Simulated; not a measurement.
An input (plane waves, PAW) for LuN in the rocksalt structure that has something wrong with it:

```yaml
crystal:
  lattice:
    - [0.0, 2.3784030831, 2.3784030831]
    - [2.3784030831, 0.0, 2.3784030831]
    - [2.3784030831, 2.3784030831, 0.0]
  atoms:
    - { symbol: Lu, position: [0.5, 0.5, 0.5] }
    - { symbol: "N", position: [0.0, 0.0, 0.0] }
basis:
  ecutwfc: 420
  ecutrho_ratio: 4
kpoints:
  mp_grid: { grid: [12, 12, 12] }
hamiltonian:
  xc: PBE-sol
scf:
  occupations: { method: gaussian, width: 0.05 }
  max_iter: 100
output:
  forces: true
  stress: true
magnetization:
  noncollinear: true
  spin_orbit: true
```

Launched as:
```sh
dft run input.yaml --threads 4 --pin off --max-ram 8192MiB --backend cpu --events-out ev --progress --plain --runs-dir out
```

What is wrong with it?

An unknown functional. Against the sound input: hamiltonian.xc: "pbe" → "PBE-sol" (the cap on iterations is only a precaution).

What the program printed:

```
Error: YAML parse error: error: line 15 column 7: hamiltonian.xc: unknown variant `PBE-sol`, expected one of `lda`, `lda-pw`, `pw92`, `pbe`, `pbesol`, `rpbe`, `revpbe`, `blyp`, `pbe0`, `revpbe0`, `b3lyp`, `b3lyp5`, `hse06`, `wpbeh`, `hiss`, `lc_wpbe`, `cam_b3lyp`, `hf`, `r2scan`, `r2scanh`, `r2scan0`, `r2scan50`
  --> <input>:15:7
   |
```

The input was refused before any iteration. It ran for 0.02 s on 4 threads of Arm Neoverse V1 (shared host), peak memory 0.021 GiB. The run before the change (PBE with spin–orbit coupling, 420 eV, 12×12×12 mesh) gave:

```tsv
run	P (GPa)	gap on the mesh (eV)	cell moment (μB)	largest force component (eV/Å)
sound	0.0	metal	0.00 (no moment typed)	0.000
```

The start was a prototype's sites filled with these elements; the Crystallography Open Database holds the compound in this structure.
